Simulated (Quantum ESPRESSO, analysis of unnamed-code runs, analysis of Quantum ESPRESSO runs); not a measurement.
## Al-H pair in Si: local vibrational mode, PBE (Quantum ESPRESSO)

How near does this set-up come to the measured local vibrational mode? Subject: Al-H pair in Si. Set-up: PBE, GBRV 1.5 PBE, 64-site cell, PBE lattice, k: the zone centre alone, anharmonic cut along the mode. The model is a cell of 64 host atoms with Al put on another atom's site and H put in between. The frequencies come from force constants among the defect atom and its neighbours, with the masses of the isotopes named.

What was measured. Si-H stretch, 1H: 2201 cm⁻¹, by IR absorption (quoted in “Local vibrational modes of impurities in silicon”, 2008, M.D. McCluskey, quoting earlier work (1987)).

Main program and level: Quantum ESPRESSO 7.5; Quantum ESPRESSO plane-wave DFT, PBE, GBRV 1.5 PBE potentials; relaxation of all atoms of a defect supercell.

### 1. The structure

The cell holds 65 atoms: 63 Si, 1 Al and 1 H. Its edges and angles: a = 10.936 Å, b = 10.936 Å, c = 10.936 Å, α = 90.0°, β = 90.0°, γ = 90.0°. It derives from Si (space group Fd-3m). Nearest the centre at fractional (0.346, 0.346, 0.346): H65 at 0.55 Å, Al8 at 1.00 Å, Si4 at 2.07 Å, Si42 at 2.60 Å, Si49 at 2.61 Å, Si27 at 2.62 Å, Si6 at 3.43 Å, Si7 at 3.43 Å.

The host's primitive cell comes from a first run (Quantum ESPRESSO plane-wave DFT, PBE, GBRV 1.5 PBE potentials; relaxation of cell and atoms of a defect-free cell): vectors of 3.867, 3.867 and 3.867 Å. That is 20.44 Å³ an atom, 2.1 % over the diffraction cell's volume. The supercell is built on it.

### 2. Relaxation, charge 0

Every later number rests on the structure around the defect, so the atoms are relaxed at the host's lattice first.

pw.in

```
&CONTROL
  calculation = 'relax'
  prefix = 'pwscf'
  outdir = './tmp'
  pseudo_dir = './pseudo'
  tprnfor = .true.
  disk_io = 'low'
  nstep = 70
  forc_conv_thr = 0.00039
  etot_conv_thr = 0.0001
/
&SYSTEM
  ibrav = 0
  nat = 65
  ntyp = 3
  ecutwfc = 45
  ecutrho = 360
  nbnd = 132
  occupations = 'smearing'
  smearing = 'fd'
  degauss = 0.00073499
  nosym = .true.
/
&ELECTRONS
  conv_thr = 6d-08
  electron_maxstep = 100
  mixing_beta = 0.5
/
&IONS
  ion_dynamics = 'bfgs'
/
ATOMIC_SPECIES
Si    28.0850 si_pbe_v1.uspp.F.UPF
Al    26.9815 al_pbe_v1.uspp.F.UPF
H      1.0080 h_pbe_v1.4.uspp.F.UPF
CELL_PARAMETERS angstrom
  10.9364688678    0.0000000000    0.0000000000
   0.0000000000   10.9364688678    0.0000000000
   0.0000000000    0.0000000000   10.9364688678
ATOMIC_POSITIONS crystal
Si     0.0013992267   -0.0005845512    0.2489778608
Si     0.0011629847    0.2499004570   -0.0014077861
Si     0.2484778139    0.0008177176    0.0005988251
Si     0.2365617179    0.2380023920    0.2354445329
Si     0.1236517301    0.1240852055    0.3741695645
Si     0.1263169839    0.3756142303    0.1238897845
Si     0.3767869995    0.1246131646    0.1250359888
Al     0.3992909645    0.3995091859    0.3971776511
Si     0.0014439496   -0.0006173784    0.7490628994
Si     0.0006890683    0.2512675665    0.5011237277
Si     0.2485414960    0.0004280394    0.5010167854
Si     0.2517234787    0.2503233119    0.7494809678
Si     0.1244625291    0.1234681409    0.8758419245
Si     0.1248495491    0.3765825352    0.6240959807
Si     0.3732849756    0.1243867803    0.6251641858
Si     0.3756135070    0.3762822128    0.8738494160
Si     0.0000348885    0.4982940818    0.2493420260
Si     0.0004473223    0.7486789839    0.0011828454
Si     0.2510087814    0.4986987668    0.0007958997
Si     0.2494696512    0.7491098641    0.2515068816
Si     0.1262511693    0.6263161737    0.3747842081
Si     0.1252138173    0.8733824351    0.1258258753
Si     0.3756585686    0.6243902008    0.1265933412
Si     0.3767470381    0.8744614946    0.3750466242
Si     0.0003474572    0.5009262997    0.7484619667
Si     0.0016331671    0.7507405757    0.4996413681
Si     0.2489217796    0.4999799243    0.5014769366
Si     0.2495344076    0.7485383189    0.7509954979
Si     0.1250609850    0.6263703002    0.8737905116
Si     0.1254407215    0.8743418583    0.6233516923
Si     0.3745172436    0.6245596600    0.6267080255
Si     0.3763589402    0.8742994831    0.8739965751
Si     0.5010368102    0.0008465669    0.2487539450
Si     0.4988356272    0.2487668482   -0.0006840150
Si     0.7481925219   -0.0001316212   -0.0002449549
Si     0.7498600746    0.2488702263    0.2514312010
Si     0.6238216539    0.1251072870    0.3736056206
Si     0.6241251108    0.3765062370    0.1244431131
Si     0.8767120385    0.1245872974    0.1245071463
Si     0.8733291534    0.3751862211    0.3757196509
Si     0.5001434144   -0.0017144629    0.7493800377
Si     0.4986854446    0.2489177529    0.4993329248
Si     0.7492915017    0.0016670288    0.4997483074
Si     0.7515199857    0.2499811969    0.7510166582
Si     0.6265625752    0.1243640087    0.8742941829
Si     0.6238178889    0.3763779506    0.6252194752
Si     0.8735381441    0.1242450517    0.6242016677
Si     0.8745545696    0.3758127693    0.8734235160
Si     0.4985954217    0.5010541221    0.2494898132
Si     0.4998507114    0.7488286452   -0.0013964042
Si     0.7488014944    0.4998257339   -0.0013702262
Si     0.7511466791    0.7498437620    0.2514159876
Si     0.6268069429    0.6247210663    0.3749618248
Si     0.6237477955    0.8751789523    0.1263207059
Si     0.8748850742    0.6231969054    0.1247172526
Si     0.8764149211    0.8741004409    0.3742698659
Si     0.4995487881    0.5017545155    0.7497502260
Si     0.5005562993    0.7490434312    0.5014559572
Si     0.7513576072    0.5004457076    0.5011412937
Si     0.7514352498    0.7510936803    0.7502970275
Si     0.6252235438    0.6245627230    0.8767615678
Si     0.6234019299    0.8742666151    0.6255026158
Si     0.8751249983    0.6247829420    0.6231884909
Si     0.8750590678    0.8732002525    0.8753189417
H      0.3159819830    0.3180354507    0.3156715434
K_POINTS gamma
```

On the command line:

```
> OMP_NUM_THREADS=1 mpirun -n 4 pw.x -in pw.in > pw.out
```

The log of the run:

```text
This program is part of the open-source Quantum ESPRESSO suite
     for quantum simulation of materials; please cite
         "P. Giannozzi et al., J. Phys.:Condens. Matter 21 395502 (2009);
         "P. Giannozzi et al., J. Phys.:Condens. Matter 29 465901 (2017);
         "P. Giannozzi et al., J. Chem. Phys. 152 154105 (2020);
          URL
     in publications or presentations arising from this work. More details at

     gamma-point specific algorithms are used

     Subspace diagonalization in iterative solution of the eigenvalue problem:
     a serial algorithm will be used

     --------------------
     sticks:   dense  smooth     PW     G-vecs:    dense   smooth      PW
     Min        3064    1529    382               254588    90021   11254
     Max        3065    1532    384               254593    90024   11259
     Sum       12257    6125   1533              1018357   360093   45025

     Using Slab Decomposition

     bravais-lattice index     =            0
     lattice parameter (alat)  =      20.6669  a.u.
     unit-cell volume          =    8827.3016 (a.u.)^3
     number of atoms/cell      =           65
     number of atomic types    =            3
     number of electrons       =       256.00
     number of Kohn-Sham states=          132
     kinetic-energy cutoff     =      45.0000  Ry
     charge density cutoff     =     360.0000  Ry
     scf convergence threshold =      6.0E-08
     mixing beta               =       0.5000
     number of iterations used =            8  plain     mixing
     energy convergence thresh.=      1.0E-04
     force convergence thresh. =      3.9E-04
     Exchange-correlation=  SLA  PW   PBX  PBC
                           (   1   4   3   4   0   0   0)
     nstep                     =           70

     celldm(1)=  20.666931  celldm(2)=   0.000000  celldm(3)=   0.000000
     celldm(4)=   0.000000  celldm(5)=   0.000000  celldm(6)=   0.000000

     crystal axes: (cart. coord. in units of alat)
               a(1) = (   1.000000   0.000000   0.000000 )
               a(2) = (   0.000000   1.000000   0.000000 )
               a(3) = (   0.000000   0.000000   1.000000 )

     reciprocal axes: (cart. coord. in units 2 pi/alat)
               b(1) = (  1.000000  0.000000  0.000000 )
               b(2) = (  0.000000  1.000000  0.000000 )
               b(3) = (  0.000000  0.000000  1.000000 )

     PseudoPot. # 1 for Si read from file:
     si_pbe_v1.uspp.F.UPF
     Pseudo is Ultrasoft + core correction, Zval =  4.0
     Generated by new atomic code, or converted to UPF format
     Using radial grid of  899 points,  6 beta functions with:
                l(1) =   0
                l(2) =   0
                l(3) =   1
                l(4) =   1
                l(5) =   2
                l(6) =   2
     Q(r) pseudized with  8 coefficients,  rinner =    0.900   0.900   0.900
                                                       0.900   0.900

     PseudoPot. # 2 for Al read from file:
     al_pbe_v1.uspp.F.UPF
     Pseudo is Ultrasoft + core correction, Zval =  3.0
     Generated by new atomic code, or converted to UPF format
     Using radial grid of  893 points,  3 beta functions with:
                l(1) =   0
                l(2) =   1
                l(3) =   2
     Q(r) pseudized with  8 coefficients,  rinner =    0.900   0.900   0.900
                                                       0.900   0.900

     PseudoPot. # 3 for H  read from file:
     h_pbe_v1.4.uspp.F.UPF
     Pseudo is Ultrasoft, Zval =  1.0
     Generated by new atomic code, or converted to UPF format
     Using radial grid of  615 points,  2 beta functions with:
                l(1) =   0
                l(2) =   0
     Q(r) pseudized with  8 coefficients,  rinner =    0.700

     atomic species   valence    mass     pseudopotential
     Si                4.00    28.08500     Si( 1.00)
     Al                3.00    26.98150     Al( 1.00)
     H                 1.00     1.00800     H ( 1.00)

     No symmetry found

   Cartesian axes

     site n.     atom                  positions (alat units)
         1        Si     tau(   1) = (   0.0013992  -0.0005846   0.2489779  )
         2        Si     tau(   2) = (   0.0011630   0.2499005  -0.0014078  )
         3        Si     tau(   3) = (   0.2484778   0.0008177   0.0005988  )
         4        Si     tau(   4) = (   0.2365617   0.2380024   0.2354445  )
         5        Si     tau(   5) = (   0.1236517   0.1240852   0.3741696  )
         6        Si     tau(   6) = (   0.1263170   0.3756142   0.1238898  )
         7        Si     tau(   7) = (   0.3767870   0.1246132   0.1250360  )
         8        Al     tau(   8) = (   0.3992910   0.3995092   0.3971777  )
         9        Si     tau(   9) = (   0.0014439  -0.0006174   0.7490629  )
        10        Si     tau(  10) = (   0.0006891   0.2512676   0.5011237  )
        11        Si     tau(  11) = (   0.2485415   0.0004280   0.5010168  )
        12        Si     tau(  12) = (   0.2517235   0.2503233   0.7494810  )
        13        Si     tau(  13) = (   0.1244625   0.1234681   0.8758419  )
        14        Si     tau(  14) = (   0.1248495   0.3765825   0.6240960  )
        15        Si     tau(  15) = (   0.3732850   0.1243868   0.6251642  )
        16        Si     tau(  16) = (   0.3756135   0.3762822   0.8738494  )
        17        Si     tau(  17) = (   0.0000349   0.4982941   0.2493420  )
[...]
57        Si     tau(  57) = (   0.4995488   0.5017545   0.7497502  )
        58        Si     tau(  58) = (   0.5005563   0.7490434   0.5014560  )
        59        Si     tau(  59) = (   0.7513576   0.5004457   0.5011413  )
        60        Si     tau(  60) = (   0.7514352   0.7510937   0.7502970  )
        61        Si     tau(  61) = (   0.6252235   0.6245627   0.8767616  )
        62        Si     tau(  62) = (   0.6234019   0.8742666   0.6255026  )
        63        Si     tau(  63) = (   0.8751250   0.6247829   0.6231885  )
        64        Si     tau(  64) = (   0.8750591   0.8732003   0.8753189  )
        65        H      tau(  65) = (   0.3159820   0.3180355   0.3156715  )

     number of k points=     1  Fermi-Dirac smearing, width (Ry)=  0.0007
                       cart. coord. in units 2pi/alat
        k(    1) = (   0.0000000   0.0000000   0.0000000), wk =   2.0000000

     Dense  grid:   509179 G-vectors     FFT dimensions: ( 125, 125, 125)

     Smooth grid:   180047 G-vectors     FFT dimensions: (  90,  90,  90)

     Initial potential from superposition of free atoms

     starting charge     255.9552, renormalised to     256.0000
[...]
atom    6 type  1   force =    -0.00018314   -0.00002992   -0.00017604
     atom    7 type  1   force =     0.00012805   -0.00013144   -0.00014386
     atom    8 type  2   force =    -0.00009674   -0.00022621   -0.00004456
     atom    9 type  1   force =     0.00017099    0.00017901   -0.00006437
     atom   10 type  1   force =    -0.00012503    0.00006046   -0.00000140
     atom   11 type  1   force =     0.00004351   -0.00015488   -0.00003733
     atom   12 type  1   force =    -0.00005832   -0.00010831    0.00017006
     atom   13 type  1   force =    -0.00010432   -0.00007010    0.00009496
     atom   14 type  1   force =     0.00007710    0.00001764   -0.00000601
     atom   15 type  1   force =     0.00007073   -0.00005251    0.00015716
     atom   16 type  1   force =    -0.00004957    0.00002870   -0.00005919
[...]
Total force =     0.001701     Total SCF correction =     0.000032
     Energy error            =      6.8E-06 Ry
     Gradient error          =      3.9E-04 Ry/Bohr

     number of scf cycles    =  18
     number of bfgs steps    =  17

     energy             old  =    -611.8968537941 Ry
     energy             new  =    -611.8968606336 Ry

     CASE: energy            _new < energy            _old

     new trust radius        =       0.0019426669 bohr
     new conv_thr            =       0.0000000006 Ry

ATOMIC_POSITIONS (crystal)
Si              -0.0018605008       -0.0021085734        0.2492903496
Si              -0.0022107226        0.2492647330       -0.0024585411
Si               0.2495334620       -0.0021268550       -0.0021015699
Si               0.2309958343        0.2309533841        0.2307924291
Si               0.1205312571        0.1202166833        0.3769055437
Si               0.1200988549        0.3766251415        0.1198894672
Si               0.3770720894        0.1201884174        0.1203321204
Al               0.4005022294        0.4002097368        0.4002583284
Si               0.0000399673       -0.0002747904        0.7494596040
Si              -0.0003981131        0.2507919533        0.5003129928
Si               0.2510867958       -0.0006792172        0.5003349986
Si               0.2503147470        0.2501015353        0.7497385538
Si               0.1250660018        0.1248267805        0.8740819189
Si               0.1237690713        0.3754345371        0.6266900290
Si               0.3756645165        0.1235113962        0.6266926156
Si               0.3752751251        0.3749986877        0.8744349228
[...]
NEW-OLD atomic charge density approx. for the potential

     negative rho (up, down):  1.851E-05 0.000E+00

     Self-consistent Calculation

     iteration #  1     ecut=    45.00 Ry     beta= 0.50
     Davidson diagonalization with overlap
     ethr =  1.00E-06,  avg # of iterations =  2.0

     Threshold (ethr) on eigenvalues was too large:
     Diagonalizing with lowered threshold

     Davidson diagonalization with overlap
     ethr =  3.38E-10,  avg # of iterations =  8.0

     negative rho (up, down):  1.898E-05 0.000E+00

     total energy              =    -611.89686478 Ry
     estimated scf accuracy    <       0.00000132 Ry

     iteration #  2     ecut=    45.00 Ry     beta= 0.50
     Davidson diagonalization with overlap
     ethr =  5.15E-10,  avg # of iterations =  2.0

     negative rho (up, down):  1.920E-05 0.000E+00

     total energy              =    -611.89686489 Ry
     estimated scf accuracy    <       0.00000032 Ry

     iteration #  3     ecut=    45.00 Ry     beta= 0.50
     Davidson diagonalization with overlap
     ethr =  1.26E-10,  avg # of iterations =  2.0

     negative rho (up, down):  1.936E-05 0.000E+00

     total energy              =    -611.89686494 Ry
     estimated scf accuracy    <       0.00000012 Ry

     iteration #  4     ecut=    45.00 Ry     beta= 0.50
     Davidson diagonalization with overlap
     ethr =  4.67E-11,  avg # of iterations =  2.0

     negative rho (up, down):  1.942E-05 0.000E+00

     total energy              =    -611.89686495 Ry
     estimated scf accuracy    <       0.00000002 Ry

     iteration #  5     ecut=    45.00 Ry     beta= 0.50
     Davidson diagonalization with overlap
     ethr =  8.00E-12,  avg # of iterations =  4.0

     negative rho (up, down):  1.944E-05 0.000E+00

     total energy              =    -611.89686496 Ry
     estimated scf accuracy    <          5.2E-09 Ry

     iteration #  6     ecut=    45.00 Ry     beta= 0.50
     Davidson diagonalization with overlap
     ethr =  2.02E-12,  avg # of iterations =  4.0

     negative rho (up, down):  1.946E-05 0.000E+00

     End of self-consistent calculation

          k = 0.0000 0.0000 0.0000 ( 22513 PWs)   bands (ev):

[...]
2.2150   2.2595   2.2598   2.2711   2.2713   2.2748   2.2874   2.2877
     2.3028   2.3029   2.3120   2.3160   2.3320   2.3321   2.3457   2.4235
     2.4615   2.4621   2.4889   2.4890   2.6600   2.6604   2.7589   3.1540
     3.1979   3.1980   3.2184   3.2783   3.2784   4.0446   4.0831   4.0833
     4.1388   4.1408   4.1410   4.1460   4.1530   4.1601   4.1603   4.2759
     4.2760   4.5950   4.6363   4.6364   4.6687   4.6884   4.6960   4.6964
     4.7078   4.7262   4.7262   4.7472   4.7474   4.7814   4.7965   4.7965
     4.8321   4.8324   4.8505   5.2157   5.2162   5.9742   6.0681   6.0684
     6.6628   6.6798   6.7649   6.7652

     the Fermi energy is     6.3655 ev

!    total energy              =    -611.89686496 Ry
     estimated scf accuracy    <          2.5E-10 Ry
     smearing contrib. (-TS)   =      -0.00000000 Ry
     internal energy E=F+TS    =    -611.89686496 Ry

     The total energy is F=E-TS. E is the sum of the following terms:
     one-electron contribution =     156.88222054 Ry
     hartree contribution      =      37.94170636 Ry
     xc contribution           =    -276.47030565 Ry
     ewald contribution        =    -530.25048620 Ry

     convergence has been achieved in   6 iterations

     negative rho (up, down):  1.946E-05 0.000E+00

     Forces acting on atoms (cartesian axes, Ry/au):

[...]
atom   58 type  1   force =     0.00003424    0.00018164    0.00005456
     atom   59 type  1   force =     0.00017634    0.00003956    0.00012812
     atom   60 type  1   force =     0.00007799    0.00007757   -0.00006023
     atom   61 type  1   force =     0.00015243    0.00020668    0.00012750
     atom   62 type  1   force =     0.00020955   -0.00002498    0.00015206
     atom   63 type  1   force =    -0.00007212    0.00021459    0.00011408
     atom   64 type  1   force =    -0.00010359   -0.00006593   -0.00002946
     atom   65 type  3   force =     0.00004522    0.00035572    0.00003303

     Total force =     0.001358     Total SCF correction =     0.000020
     Energy error            =      4.3E-06 Ry
     Gradient error          =      3.6E-04 Ry/Bohr

     bfgs converged in  19 scf cycles and  18 bfgs steps
     (criteria: energy <  1.0E-04 Ry, force <  3.9E-04 Ry/Bohr)

     End of BFGS Geometry Optimization

     Final energy             =    -611.8968649588 Ry

     File ./tmp/pwscf.bfgs deleted, as requested
Begin final coordinates

ATOMIC_POSITIONS (crystal)
[...]
Si               0.5001961691        0.7493881206        0.5000323739
Si               0.7496828706        0.4999492823        0.4999732855
Si               0.7500693637        0.7498287946        0.7498889325
Si               0.6249865426        0.6247272214        0.8747178363
Si               0.6249893671        0.8747084382        0.6248029432
Si               0.8749663369        0.6247723670        0.6247784010
Si               0.8751451687        0.8748605554        0.8749378843
H                0.3090911579        0.3122645405        0.3087735581
End final coordinates

=------------------------------------------------------------------------------=
   JOB DONE.
=------------------------------------------------------------------------------=
```

Elapsed: 13 min, on 4 MPI ranks of Arm Neoverse V2, shared host; peak memory 3.6 GiB.

(Part 1 of 3 ends here.)

[Logs are printed without paths, hosts, clocks, repeated set-up lines and the standing remarks that a program may print on its own settings, such as how far it seeks lower states.]

[Hosts, paths, dates, database ids (printed as entryN), source tags and the programs' standing remarks are cut or masked in the printed files.]

[For some hosts the program warned that the k-mesh of the response run may be too coarse for force constants and the static dielectric constant; such warnings are not shown here.]
